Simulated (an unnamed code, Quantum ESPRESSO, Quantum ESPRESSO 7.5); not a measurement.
**Charging F-SiC-H chair, 1 layer**

Wanted: the capacitance of F-SiC-H chair, 1 layer by the effective screening medium.

Main program and level: Quantum ESPRESSO 7.5; plane-wave DFT, PBEsol, GBRV ultrasoft pseudopotentials (geometry by the unnamed code with PAW datasets; geometry under PBE).

## Step 1: Starting point

The cell holds 4 atoms: 1 H, 1 C, 1 Si and 1 F. Cell: a = 3.086 Å, b = 3.086 Å, c = 19.373 Å, α = 90.0°, β = 90.0°, γ = 120.0°. Vacuum lies along c.

This sheet is a model structure: its symmetry is held, and its stability is not tested here.

## Step 2: Relaxation with the unnamed code

The geometry comes first, from a plane-wave PAW code, so that the later runs on this slab share one structure.

input.yaml

```yaml
crystal:
  lattice:
    - [3.0855, 0.0, 0.0]
    - [-1.54275, 2.6721213834, 0.0]
    - [0.0, 0.0, 19.3733333333]
  atoms:
    - { symbol: H, position: [0.6666666667, 0.3333333333, 0.4129387474] }
    - { symbol: C, position: [0.6666666667, 0.3333333333, 0.4681693049] }
    - { symbol: Si, position: [0.3333333333, 0.6666666667, 0.5003441156] }
    - { symbol: F, position: [0.3333333333, 0.6666666667, 0.5870612526] }
kpoints:
  mp_grid: { grid: [12, 12, 1] }
hamiltonian:
  xc: pbe
scf:
  occupations: { method: fermi_dirac, width: 0.05 }
  convergence: { dr2_threshold: 1.0e-08 }
efield:
  axis: 3
  dipole_correction: true
  ramp_position: 0.97
  ramp_width: 0.04
relax:
  f_tol: 0.01
  cell: { fix: [c, alpha, beta] }
output:
  write_potential: true
  write_density: true
  volumetric_format: npy
```

The run is started by

```console
$ dft run input.yaml --threads 2 --pin off --max-ram 4096MiB --backend cpu --events-out ev --progress --plain --runs-dir out
```

Numbers of over 12 decimals in the logs are rounded to 6 here.

The program printed:

```text
Warning: relax.cell: scf.convergence.dr2_threshold = 1e-8 eV is looser than the 4e-10 eV advised for a relaxation that steers and ends on the stress (1e-10 eV for each atom of the cell: 4). What an SCF threshold leaves in a stress goes as its square root, and in the free energy as the threshold itself, and one threshold admits the most on a small cell: [figures from the program's tests cut] Set scf.convergence.dr2_threshold to 4e-10 eV or tighter. The threshold is an SCF's pass mark: one that does not reach it within its budget of iterations ends unconverged, or closes short of it on a stop that the run arms, and scf.convergence.dr2_threshold's page says what that costs each kind of run
Engine: dft, aarch64-unknown-linux-gnu
Pseudopotentials: kind: paw
Pseudopotential: H, paw, valence charge 1, recommended cutoff 420 eV (normal), H.paw
Pseudopotential: C, paw, valence charge 4, recommended cutoff 420 eV (normal), C.paw
Pseudopotential: Si, paw, valence charge 4, recommended cutoff 420 eV (normal), Si.paw
Pseudopotential: F, paw, valence charge 7, recommended cutoff 420 eV (normal), F.paw
Functional definition: PBE
  parameter kappa = 0.804
  parameter beta = 0.066725
  exchange = pbe_x(kappa = kappa, mu = beta*pi^2/3)
  correlation = pbe_c(beta = beta)
Crystal: 4 atoms, lattice volume = 159.730 Å³
Basis set: ecut = 420 eV, 3125 PW (Γ), exchange–correlation on 48×48×270 points (8 copies of the dense FFT grid, shifted against one another)
Bands: 12, of which v1, the nominal top of the filled ones, is band 8 counted from 1 (7 counted from 0)
Symmetry: 6 space group operations
Space group: P3m1 (ITA 156), of the structure as read, at distance tolerance 5.4e-5 Å
k-points: 19 of 144 (time reversal used)
Non-local potential: H, projectors of the file, l = 0: 2, l = 1: 1
Non-local potential: C, projectors of the file, l = 0: 2, l = 1: 2, l = 2: 1
Non-local potential: Si, projectors of the file, l = 0: 2, l = 1: 2, l = 2: 2
Non-local potential: F, projectors of the file, l = 0: 2, l = 1: 2, l = 2: 1
PAW form: soft (Blöchl's): semilocal exchange-correlation on the pseudo side does not see the compensation charge
PAW one-centre angular grid: H, 110 points (default); XC on 64 Gauss nodes
PAW one-centre angular grid: C, 110 points (default); XC on 64 Gauss nodes
PAW one-centre angular grid: Si, 110 points (default); XC on 64 Gauss nodes
PAW one-centre angular grid: F, 110 points (default); XC on 64 Gauss nodes
Initial density: superposition of atomic densities (neutral atoms: chi_scale 0, normalization atom), corrected by the library's trained network
Initial wavefunctions: pseudopotential atomic-orbital guess
Functional: x = pbe(κ = 0.804, μ = 0.219515), c = pbe(β = 0.066725)
SCF iter   1: F=—  HF=-1712.392553 eV  |F-HF|=—  |Δ(HF+E_count)|=         —  Δρ=1.98e-3  dr2=2.11e-2  ethr=1.77e-3  p=-0.206 e·Å  D=-2.33e-1 V/Å  ΔV_dip=4.52 eV  dr2_dipole=5.72e-4  V_vac-E_F(+/−)=7.29/2.77 eV  ⟨swp⟩=7.9  Hψ=1868  notcnv=0
efield: sawtooth ramp at fractional position 0.9700 (set: `efield.ramp_position`, or a place that a band, a saddle search or an elastic batch's reference lends), width 0.0400; the density the first Hamiltonian is built on has a dipole p = -0.206 e·Å; the dipole correction subtracts the counter field D = -2.33e-1 V/Å, which shifts the + side's vacuum level by +4.52 eV against the − side's; the planar-averaged density in the ramp window peaks in size at 1.3e-5 e/Å³
preconditioner: auto → none  [insulator: Δε(μ)=3.366 eV  Ē_g=11.352 eV  σ=0.050 eV  W_gap=1.00  n_scr=10 (ndim 8)  ℏωp=11.0 eV  f_vac=0.701  D(μ)=0.00/eV (n_scr^D=0)  ε∞_Penn≈1.9]
SCF iter   2: F=—  HF=-1712.395049 eV  |F-HF|=—  |Δ(HF+E_count)|=   2.50e-3  Δρ=1.97e-3  dr2=1.43e-2  ethr=1.32e-4  p=-0.190 e·Å  D=-2.15e-1 V/Å  ΔV_dip=4.17 eV  dr2_dipole=3.77e-3  V_vac-E_F(+/−)=6.85/2.68 eV  ⟨swp⟩=3.6  Hψ=624  notcnv=0
SCF iter   3: F=—  HF=-1712.391499 eV  |F-HF|=—  |Δ(HF+E_count)|=   3.55e-3  Δρ=6.56e-4  dr2=1.28e-3  ethr=8.92e-5  p=-0.211 e·Å  D=-2.39e-1 V/Å  ΔV_dip=4.62 eV  dr2_dipole=1.32e-6  V_vac-E_F(+/−)=7.17/2.55 eV  ⟨swp⟩=3.3  Hψ=441  notcnv=0
SCF iter   4: F=—  HF=-1712.391806 eV  |F-HF|=—  |Δ(HF+E_count)|=   3.07e-4  Δρ=2.96e-4  dr2=1.71e-4  ethr=7.98e-6  p=-0.217 e·Å  D=-2.45e-1 V/Å  ΔV_dip=4.75 eV  dr2_dipole=1.45e-6  V_vac-E_F(+/−)=7.20/2.45 eV  ⟨swp⟩=2.2  Hψ=450  notcnv=0
SCF iter   5: F=—  HF=-1712.391922 eV  |F-HF|=—  |Δ(HF+E_count)|=   1.16e-4  Δρ=8.18e-5  dr2=9.70e-6  ethr=1.07e-6  p=-0.219 e·Å  D=-2.48e-1 V/Å  ΔV_dip=4.80 eV  dr2_dipole=1.20e-7  V_vac-E_F(+/−)=7.22/2.42 eV  ⟨swp⟩=2.1  Hψ=402  notcnv=0
SCF iter   6: F=—  HF=-1712.391855 eV  |F-HF|=—  |Δ(HF+E_count)|=   6.69e-5  Δρ=1.74e-5  dr2=4.93e-7  ethr=6.06e-8  p=-0.219 e·Å  D=-2.48e-1 V/Å  ΔV_dip=4.81 eV  dr2_dipole=1.08e-8  V_vac-E_F(+/−)=7.23/2.42 eV  ⟨swp⟩=2.2  Hψ=428  notcnv=0
SCF iter   7: F=—  HF=-1712.391857 eV  |F-HF|=—  |Δ(HF+E_count)|=   1.17e-6  Δρ=6.70e-6  dr2=4.20e-8  ethr=3.08e-9  p=-0.219 e·Å  D=-2.48e-1 V/Å  ΔV_dip=4.81 eV  dr2_dipole=1.38e-9  V_vac-E_F(+/−)=7.23/2.42 eV  ⟨swp⟩=2.1  Hψ=361  notcnv=0
SCF iter   8: F=-1712.391857 eV  HF=-1712.391857 eV  |F-HF|=2.54e-9  |Δ(HF+E_count)|=   3.09e-8  Δρ=1.23e-6  dr2=4.29e-9  ethr=6.25e-11  p=-0.219 e·Å  D=-2.48e-1 V/Å  ΔV_dip=4.81 eV  dr2_dipole=3.44e-10  V_vac-E_F(+/−)=7.23/2.42 eV  ⟨swp⟩=10.2  Hψ=1580  notcnv=0
SCF 1 converged in 8 iterations: F = -1712.391857 eV  dr2 = 4.29e-9
  greatest PAW one-centre occupation: 0.932 electrons in one spin orbital (limit 2), on the F atom at site 3 (counted from 0), in its partial waves of l = 0
relax step   1: F+E_penalty+E_count = -1712.39185663 eV  Δ(F+E_penalty+E_count) = +0.000e0 eV  max|allowed force component| = 2.419e0 eV/Å  Δτ_max = 0.0000 Å  P = -0.619 GPa  Ω = 159.730 Å³  fix = [c, alpha, beta]  reactions: c -3.500 GPa  (8 SCF iters, accepted)
Crystal: 4 atoms, lattice volume = 164.328 Å³
Basis set: ecut = 420 eV, 3185 PW (Γ), exchange–correlation on 48×48×270 points (8 copies of the dense FFT grid, shifted against one another)
Initial density: handed on by an earlier stage of this run
Initial wavefunctions: those handed on with the density
iter 1 solved again at ethr=4.54e-4 eV; its pass at ethr=3.10e-3 eV (dr2=7.26e-2 eV) is discarded
SCF iter   1: F=—  HF=-1712.538590 eV  |F-HF|=—  |Δ(HF+E_count)|=         —  Δρ=7.34e-3  dr2=7.37e-2  ethr=4.54e-4  p=-0.226 e·Å  D=-2.48e-1 V/Å  ΔV_dip=4.81 eV  dr2_dipole=1.94e-3  V_vac-E_F(+/−)=7.20/2.38 eV  ⟨swp⟩=1.0  Hψ=1953  notcnv=0
[...]
relax step   7: F+E_penalty+E_count = -1712.56132523 eV  Δ(F+E_penalty+E_count) = +1.097e-4 eV  max|allowed force component| = 8.593e-3 eV/Å  Δτ_max = 0.0004 Å  P = +0.009 GPa  Ω = 164.316 Å³  energy of the carried Pulay correction = -1.509e-4 eV  fix = [c, alpha, beta]  reactions: c -0.003 GPa  (6 SCF iters, accepted)
iter 1 solved again at ethr=1.19e-6 eV; its pass at ethr=3.10e-3 eV (dr2=1.91e-4 eV) is discarded
SCF iter   1: F=—  HF=-1712.561733 eV  |F-HF|=—  |Δ(HF+E_count)|=         —  Δρ=1.12e-5  dr2=5.14e-8  ethr=1.19e-6  p=-0.200 e·Å  D=-2.20e-1 V/Å  ΔV_dip=4.27 eV  dr2_dipole=1.89e-9  V_vac-E_F(+/−)=6.83/2.56 eV  ⟨swp⟩=3.6  Hψ=2555  notcnv=0
efield: sawtooth ramp at fractional position 0.9700 (set: `efield.ramp_position`, or a place that a band, a saddle search or an elastic batch's reference lends), width 0.0400; the density the first Hamiltonian is built on has a dipole p = -0.200 e·Å; the dipole correction subtracts the counter field D = -2.20e-1 V/Å, which shifts the + side's vacuum level by +4.27 eV against the − side's; the planar-averaged density in the ramp window peaks in size at 4.6e-6 e/Å³
eigensolver tolerance schedule: the retry pair's looser diagonalisation over-reported the residual by 3705.43 of it (diagonalisation noise at an unbounded share of the residual, at the tolerance the schedule requests for it); recorded, not acted on — ethr = c·dr2/N_el stays at c = 1.0e-1
preconditioner: auto → none  [insulator: Δε(μ)=3.535 eV  Ē_g=11.596 eV  σ=0.050 eV  W_gap=1.00  n_scr=10 (ndim 8)  ℏωp=10.8 eV  f_vac=0.710  D(μ)=0.00/eV (n_scr^D=0)  ε∞_Penn≈1.9]
SCF iter   2: F=—  HF=-1712.561475 eV  |F-HF|=—  |Δ(HF+E_count)|=   2.58e-4  Δρ=7.95e-6  dr2=8.24e-8  ethr=3.22e-10  p=-0.200 e·Å  D=-2.20e-1 V/Å  ΔV_dip=4.27 eV  dr2_dipole=7.01e-9  V_vac-E_F(+/−)=6.83/2.56 eV  ⟨swp⟩=3.6  Hψ=572  notcnv=0
iter 3 met the thresholds in force, and the SCF goes on: an eigenvalue changes by 40.25 meV, over its tolerance of 3.16 meV (output.eigenvalues, Limitations)
SCF iter   3: F=-1712.561487 eV  HF=-1712.561479 eV  |F-HF|=8.01e-6  |Δ(HF+E_count)|=   3.76e-6  Δρ=3.89e-6  dr2=6.54e-9  ethr=6.25e-11  p=-0.200 e·Å  D=-2.20e-1 V/Å  ΔV_dip=4.27 eV  dr2_dipole=2.33e-11  V_vac-E_F(+/−)=6.83/2.56 eV  ⟨swp⟩=10.5  Hψ=1971  notcnv=0
iter 4 met the thresholds in force, and the SCF goes on: an eigenvalue changes by 19.98 meV, over its tolerance of 3.16 meV (output.eigenvalues, Limitations)
SCF iter   4: F=-1712.561487 eV  HF=-1712.561484 eV  |F-HF|=2.96e-6  |Δ(HF+E_count)|=   5.06e-6  Δρ=1.95e-6  dr2=2.61e-9  ethr=4.09e-11  p=-0.200 e·Å  D=-2.20e-1 V/Å  ΔV_dip=4.27 eV  dr2_dipole=3.42e-10  V_vac-E_F(+/−)=6.83/2.56 eV  ⟨swp⟩=9.3  Hψ=1775  notcnv=0
Mixer restart at iter 4: flushing history
SCF iter   5: F=-1712.561487 eV  HF=-1712.561487 eV  |F-HF|=1.79e-8  |Δ(HF+E_count)|=   2.97e-6  Δρ=2.16e-6  dr2=1.61e-8  ethr=1.63e-11  p=-0.200 e·Å  D=-2.20e-1 V/Å  ΔV_dip=4.27 eV  dr2_dipole=2.82e-9  V_vac-E_F(+/−)=6.83/2.56 eV  ⟨swp⟩=3.2  Hψ=459  notcnv=0  κ⁻¹=1.0e0(r=1)
SCF iter   6: F=-1712.561487 eV  HF=-1712.561487 eV  |F-HF|=1.93e-10  |Δ(HF+E_count)|=   4.36e-9  Δρ=3.25e-7  dr2=1.90e-10  ethr=1.63e-11  p=-0.200 e·Å  D=-2.20e-1 V/Å  ΔV_dip=4.27 eV  dr2_dipole=2.10e-11  V_vac-E_F(+/−)=6.83/2.56 eV  ⟨swp⟩=9.1  Hψ=1783  notcnv=0
SCF 8 converged in 6 iterations: F = -1712.561487 eV  dr2 = 1.90e-10
relax step   8: F+E_penalty+E_count = -1712.56148698 eV  Δ(F+E_penalty+E_count) = -1.618e-4 eV  max|allowed force component| = 8.544e-3 eV/Å  Δτ_max = 0.0000 Å  P = +0.010 GPa  Ω = 164.316 Å³  fix = [c, alpha, beta]  reactions: c -0.003 GPa  stress off target by 1.70e-2 GPa on what of the cell is left free  SCF on the basis re-selected at this cell (its energy is not comparable with the rows above)  (6 SCF iters)
basis re-selected at this cell: Δ(F+E_penalty+E_count) = -1.618e-4 eV, ΔP = +0.001 GPa vs the last step (what re-selecting the basis moved, of the pressure what is left beyond the Pulay correction that the steps carried, after the strain that the cell walked since its last selection, with what the two solves' SCF thresholds leave and, on support functions, any second-order correction that the steps lacked; it is no m [...]
WARN: The output density's exchange-correlation potential varies sharply where the density is thin. Do not read a vacuum level from v_tot or v_xc, or from such a field of the output density. On a cell that repeats whose density bears no net charge and no dipole along the vacuum's axis use v_es (v_loc + v_h of the components); under efield.dipole_correction with no amplitude use v_es + v_field, which holds any externa [...]
SCF converged after 6 iterations
an eigenvalue changed by more than its tolerance at an iteration that met the thresholds in force, so the SCF went on 2 times, its first undamped step at iteration 4: the last check found none over its tolerance
Free energy (F): -1712.561487 eV
Harris-Foulkes:  -1712.561487 eV  (|F-HF|=1.93e-10)
Internal energy: -1712.561487 eV  (E = F + TS)
E sigma→0 (E₀):  -1712.561487 eV
Fermi energy:    -2.065702 eV
Dipole field:    D = -0.220295 V/Å  (p = -0.200042 e·Å, saw-weighted, corrected)
Work function:   Φ+ = 6.8308 eV   Φ− = 2.5630 eV
Levels:          The Fermi level and band energies are counted from a zero that moves with the ramp; work functions are not
--- Per-component energies (eV) ---
  E_band       = -176.982389
  E_kinetic    = 355.284791
  E_local      = -6373.456277  (includes V_loc(G=0)·N_el)
  E_nonlocal   = 126.304513
  E_hartree    = 3005.191935
  E_xc         = -193.255135
  E_vxc        = -221.774540  (∫ρ·V_xc dr)
  E_paw        = -813.215892  (= ΣΔE_a)
  E_vpaw       = -76.073008  (= ΣTr[D̂ρ^β])
  E_aug_tail   = 0.000790  (compensation charges beyond the density's cutoff)
  E_efield     = 0.022034  (sawtooth field / dipole correction)
  E_vefield    = 2.346831  (∫n·V_field dr)
  E_ewald      = 2180.561754
  E_smearing   = -0.000000  (= −TS)
  E_closure    = -0.000000  (closes the sum)
  Σ components = -1712.561487   (vs F -1712.561487, Δ=0.00e0)
--- Forces (eV/Å), atoms counted from 1 ---
  atom   1  H      0.00000000     0.00000000     0.00111138
  atom   2  C     -0.00000000     0.00000000    -0.00711676
  atom   3  Si     0.00000000    -0.00000000     0.00854784
  atom   4  F     -0.00000000    -0.00000000    -0.00252776
  max |Σ_I F_I| component: 1.47e-5 eV/Å
--- Stress (GPa, compression-positive) ---
        0.017047       0.000000       0.000000
        0.000000       0.017047       0.000000
        0.000000       0.000000      -0.002980
  P = ⅓ Tr σ = 0.0104 GPa (0.104 kbar)
--- Band table (eV; the first three rows and the last of 19) ---
  k-point 0: bands = [... 4 lower, -6.9120, -6.9120, -3.8478, -3.8478, -0.3129, 1.1706, 1.5171, 2.6682]
  k-point 1: bands = [... 4 lower, -6.9577, -6.9400, -4.3682, -3.9710, -0.1773, 1.3126, 1.8245, 2.8432]
  k-point 2: bands = [... 4 lower, -7.0806, -7.0176, -5.4686, -4.2720, 0.2171, 1.7156, 2.0664, 3.2305]
  k-point 18: bands = [... 4 lower, -8.6202, -8.0390, -6.8746, -6.4438, 2.9130, 3.2933, 4.6409, 5.6905]
--- Relaxed structure (6 steps of the walk, 6 accepted, 2 SCFs on fresh bases) ---
  F+E_penalty+E_count = -1712.56148698 eV   max|allowed force component| = 8.544e-3 eV/Å   (the final SCF, on the basis selected at the relaxed cell)
  cell:  # Å, volume = 164.3155 Å³
    - [3.129477, 0, 0]
    - [-1.564739, 2.710207, 0]
    - [0, 0, 19.3733333333]
  atoms:
    - { symbol: H, position: [0.666667, 0.333333, 0.414206] }
    - { symbol: C, position: [0.666667, 0.333333, 0.471362] }
    - { symbol: Si, position: [0.333333, 0.666667, 0.500236] }
    - { symbol: F, position: [0.333333, 0.666667, 0.582709] }
```

The job ended after 15 s (2 threads of Arm Neoverse V2, shared host; peak memory 0.38 GiB; 29 s of CPU time).

Step by step:

```csv
step,energy less that of the first step (eV),largest force component (eV/Å),pressure (GPa),volume (Å³)
1,0.0000,2.4190,-0.62,159.73
2,-0.1261,1.5669,-0.58,164.33
3,-0.1643,0.1747,0.03,164.37
4,-0.1651,0.0248,-0.02,164.16
5,-0.1651,0.0015,0.00,164.13
6*,-0.1696,0.0014,0.04,164.13
7,-0.1695,0.0086,0.01,164.32
8*,-0.1696,0.0085,0.01,164.32
```

Relaxation steps marked * repeat the geometry before them on a plane-wave basis chosen anew for their cell, so energy and pressure can jump there.

Forces are held to the 6 operations that the run works with; a distortion that breaks them can't arise in this run.

```csv
cell as run,before,after,change
a (Å),3.086,3.129,+1.4 %
b (Å),3.086,3.129,+1.4 %
```

The atoms that moved most (Å, along periodic axes as changes of fractional coordinates times the final cell, across vacuum about the mean position):

```csv
atom,dx,dy,dz,length
F4,0.000,0.000,-0.084,0.084
C2,0.000,0.000,0.062,0.062
H1,0.000,0.000,0.025,0.025
```

The relaxed structure:

```cif
data_structure
_symmetry_space_group_name_H-M 'P 1'
_symmetry_Int_Tables_number 1
_cell_length_a 3.1295
_cell_length_b 3.1295
_cell_length_c 19.3733
_cell_angle_alpha 90.000
_cell_angle_beta 90.000
_cell_angle_gamma 120.000
_cell_volume 164.32
loop_
_atom_site_label
_atom_site_type_symbol
_atom_site_fract_x
_atom_site_fract_y
_atom_site_fract_z
_atom_site_occupancy
H1 H 0.66667 0.33333 0.41421 1
C2 C 0.66667 0.33333 0.47136 1
Si3 Si 0.33333 0.66667 0.50024 1
F4 F 0.33333 0.66667 0.58271 1
```

Read from the output:

| Item | Value |
| --- | --- |
| free energy | -1712.5615 eV |
| Fermi energy | -2.066 eV |
| gap by band count | 3.535 eV |
| symmetry operations | 6 |
| dipole along the normal | -0.2000 e·Å |
| vacuum level at the upper face over a Fermi level inside the gap | 6.831 eV |
| vacuum level at the lower face over a Fermi level inside the gap | 2.563 eV |

[end of part 1 of 4]

[Logs are printed without paths, hosts, clocks, repeated set-up lines and the standing remarks that a program may print on its own settings, such as how far it seeks lower states.]

[Hosts, paths, dates, database ids (printed as entryN), source tags and the programs' standing remarks are cut or masked in the printed files.]

[Maps of the electrostatic potential energy from the unnamed code leave out the sawtooth potential of an applied field or a dipole correction, so their vacuum need not be flat; planar profiles and work functions include it.]
